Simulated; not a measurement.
# Structure search for Nb2B4Pt

These are results of an electronic-structure code, DFT PBE, scalar-relativistic, plane waves, PAW, not measurements. All cells share a 420 eV cutoff and Γ-centred k meshes spaced at most about 0.3 Å⁻¹ (about 0.25 or finer for metals, 2π included). No spin polarisation.

Formation energies are uncorrected and refer to the elements' standard structures at the same level.

These are static total energies at zero pressure. Only the structures computed here compete, so a lower one can exist. Spin–orbit coupling, which can matter for Pt, is left out.

Invented guesses were relaxed alike, and ends that match in structure were merged. ΔE counts from the first row. Coordination counts B atoms around Nb and Pt (those within 1.25 times the shortest such distance or 1.15 times the sum of covalent radii; a plus sign parts nearer from farther groups; the shortest distance is added where it is long for a bond).

| # | reached from | type and space group | atoms | Å³/atom | coordination | ΔE (meV/atom) | gap on mesh (eV) |
| --- | --- | --- | --- | --- | --- | --- | --- |
| 1 | LiTa2S4 type (P-3m1) | P-3m1 (No. 164) | 7 | 10.9 | Nb 9, Pt 6 | 0 | 0.00 |
| 2 | ScV2Ga4 type (I4/mmm) | I4/mmm (No. 139) | 7 | 11.1 | Nb 8, Pt 4 | 34 | 0.00 |
| 3 | EuAg4Sb2 type (R-3m) | R-3m (No. 166) | 7 | 11.2 | Nb 6, Pt 2+6 from 3.8 Å | 170 | 0.00 |

The lowest: Space group P-3m1 (No. 164), trigonal, a = 3.123 Å, c = 9.063 Å. Nb has 9 B at 2.41–2.45 Å and 1 Pt at 2.90 Å; B on its first site has 3 Pt at 2.23 Å and 3 Nb at 2.41 Å; B on its second site has 3 B at 1.80 Å and 6 Nb at 2.41–2.45 Å; around Pt lie 6 B at 2.23 Å and 2 Nb at 2.90 Å. Its energy over the elements is −0.41 eV/atom. A negative formation energy is needed for stability but isn't enough: competing phases decide. An observed structure of this formula, if there is one, may be missing.

```
Nb B Pt
1.0
     3.12265    0.00000    0.00000
    -1.56133    2.70430    0.00000
     0.00000    0.00000    9.06287
Nb B Pt
2 4 1
Direct
  0.00000 0.00000 0.17981
  0.00000 0.00000 0.82019
  0.33333 0.66667 0.35587
  0.66667 0.33333 0.64413
  0.66667 0.33333 0.00321
  0.33333 0.66667 0.99679
  0.00000 0.00000 0.50000
```

The second: Space group I4/mmm (No. 139), tetragonal, a = 4.821 Å, c = 6.667 Å. Nb has 8 B at 2.43 Å and 4 Pt at 2.93 Å; B is surrounded by 2 B at 1.75 Å, 1 Pt at 2.17 Å and 4 Nb at 2.43 Å; Pt has 4 B at 2.17 Å and 8 Nb at 2.93 Å. Counting B atoms around Nb and Pt, the first has Nb 9, Pt 6 and the second has Nb 8, Pt 4. The first holds B–B nets (shortest 1.80 Å); the second holds B–B units of three or more atoms (shortest 1.75 Å). Cells relaxed within their symmetry can be saddle points.

```
Nb B Pt
1.0
    -2.41064    2.41064    3.33329
     2.41064   -2.41064    3.33329
     2.41064    2.41064   -3.33329
Nb B Pt
2 4 1
Direct
  0.75000 0.25000 0.50000
  0.25000 0.75000 0.50000
  0.31863 0.31863 0.63726
  0.68137 0.68137 0.36274
  0.31863 0.68137 0.00000
  0.68137 0.31863 0.00000
  0.00000 0.00000 0.00000
```

Some types were kept out of the candidates beforehand, so the set may lack a known form.
